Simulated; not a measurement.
Na10SrSn12: ¹¹⁹Sn Mössbauer parameters

Cell: a diffraction structure from the COD, its atoms then relaxed with PBE in this cell.

```cif
data_Na10SrSn12
_symmetry_space_group_name_H-M 'I-43m'
_symmetry_Int_Tables_number 217
_cell_length_a 11.2176
_cell_length_b 11.2176
_cell_length_c 11.2176
_cell_angle_alpha 90.000
_cell_angle_beta 90.000
_cell_angle_gamma 90.000
loop_
_atom_site_label
_atom_site_type_symbol
_atom_site_symmetry_multiplicity
_atom_site_Wyckoff_symbol
_atom_site_fract_x
_atom_site_fract_y
_atom_site_fract_z
Na1 Na 12 d 0.2500 0.5000 0.0000
Na7 Na 8 c 0.3070 0.3070 0.3070
Sr Sr 2 a 0.0000 0.0000 0.0000
Sn Sn 24 g 0.0924 0.0924 0.2822
```

One atom of each set is listed; the run and its k-mesh use a cell of 23 atoms with edges of 9.71, 9.71, 9.71 Å.

All values are calculated (DFT, r2SCAN, plane waves and PAW, scalar-relativistic, 500 eV cutoff, Γ-centred 4×4×4 k-points, Fermi–Dirac smearing 0.05 eV), not measured.

Isomer shifts (against SnO₂) follow from the electron density at the nucleus, δ = α(ρ − ρ₀), with α = 0.093 mm s⁻¹ a₀³ and ρ₀ = 183072.84 a₀⁻³ from a line fitted to 8 measured compounds at this level of theory (rms miss 0.14 mm/s). ΔE_Q = ½eQV_zz(1 + η²/3)^½ with Q = -0.132 b for the 23.9 keV state.

(1) What would the ¹¹⁹Sn spectrum's parameters be?

## Answers

(1) 

| site | atoms | first shell | ρ − ρ₀ (a₀⁻³) | δ (mm/s) | ΔE_Q (mm/s) | η |
| --- | --- | --- | --- | --- | --- | --- |
| Sn | 12 | 3 Sn at 2.93–3.01 Å, 5 Na at 3.19–3.54 Å, 1 Sr at 3.49 Å | 24.5 | 2.28 | 0.86 | 0.74 |

The shift of Sn is in the range of covalently or intermetallically bonded tin.

Without spin–orbit coupling (the program notes it for Sn and Sr) the gradients can shift by some per cent, and by up to a factor of two, as the program warns. With these PAW files V_zz is typically within 2 to 3 % of all-electron values, but misses above 10 % occur on Sn.

Hardware: 1 thread of Arm Neoverse V2 (aarch64; 28 cores open to the job, memory cap 3.0 GiB, no GPU), a shared host with a load of 0.8 a core. Wall time 4.6 min, CPU time 4.6 min, peak memory 2.6 GiB.
